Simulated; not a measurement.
The elements of this relaxed trial crystal are hidden behind letters.

```
lattice vectors (Å)
   3.1200    0.0000    0.0000
  -1.5600    2.7020    0.0000
   0.0000    0.0000   10.8644
fractional positions
X 0.3333 0.6667 0.7459
X 0.3333 0.6667 0.2541
X 0.6667 0.3333 0.0000
Z 0.6667 0.3333 0.5000
Q 0.0000 0.0000 0.6142
Q 0.0000 0.0000 0.1272
Q 0.0000 0.0000 0.8728
Q 0.0000 0.0000 0.3858
```

These are results of DFT PBE, scalar-relativistic, plane waves, PAW, not measurements. Cutoff 420 eV, Γ-centred 12×12×4 mesh (8-atom cell), Gaussian smearing of 0.10 eV, no spin polarisation.

| Property | Result |
| --- | --- |
| Space group | P-6m2 (No. 187) |
| Conventional cell | a = 3.120 Å, c = 10.864 Å |
| Volume per atom | 11.45 Å³ |
| Density | 6.47 g/cm³ |
| Energy over the elements | −1.33 eV/atom |
| Gap on the 12×12×4 mesh of the 8-atom cell | 0 eV (a metal) |

Energies are uncorrected and count from the elements' standard states at the same level.

Q: X is a d-block element of period 5, Z is a p-block element of period 3 and Q is a p-block element of period 2. Which elements are they?

A: X = Zr, Z = Al, Q = N, so the formula is Zr3AlN4. Density times volume gives a mean mass of 6.47 × 11.45/1.6605 = 44.6 u per atom, and this set has 44.6 u. Zr on a site of symmetry 3m is surrounded by 6 N at 2.27–2.30 Å, 9 Zr at 3.12–3.30 Å and 3 Al at 3.22 Å; Al is surrounded by 6 N at 2.19 Å, 6 Al at 3.12 Å and 6 Zr at 3.22 Å; N on its first site has 3 Al at 2.19 Å, 3 Zr at 2.30 Å and 1 N at 2.48 Å; 2 more sites not described. Other sets within the hints have nearly the same mass, so mass alone doesn't settle it; this one was computed.

A structure relaxed within its symmetry needn't be a true minimum. Another cell of Zr3AlN4 relaxed alike, in I4/mmm, lies 110 meV/atom lower, so this cell isn't the stable form at this level.

Wall times with 8 atoms in the input, where recorded: PBE single point (2 runs), 1.7 to 7 s each; PBE cell relaxation (3 runs), 16 to 66 s each. They ran on one thread of AMD EPYC 9R45 (Zen 5). Launch command: `dft run input.yaml --threads 1 --pin off --max-ram 2560MiB --backend cpu --events-out ev --progress --plain --runs-dir out`. Each time covers all that its run computed. The hosts were shared with other jobs. The program was a development build.
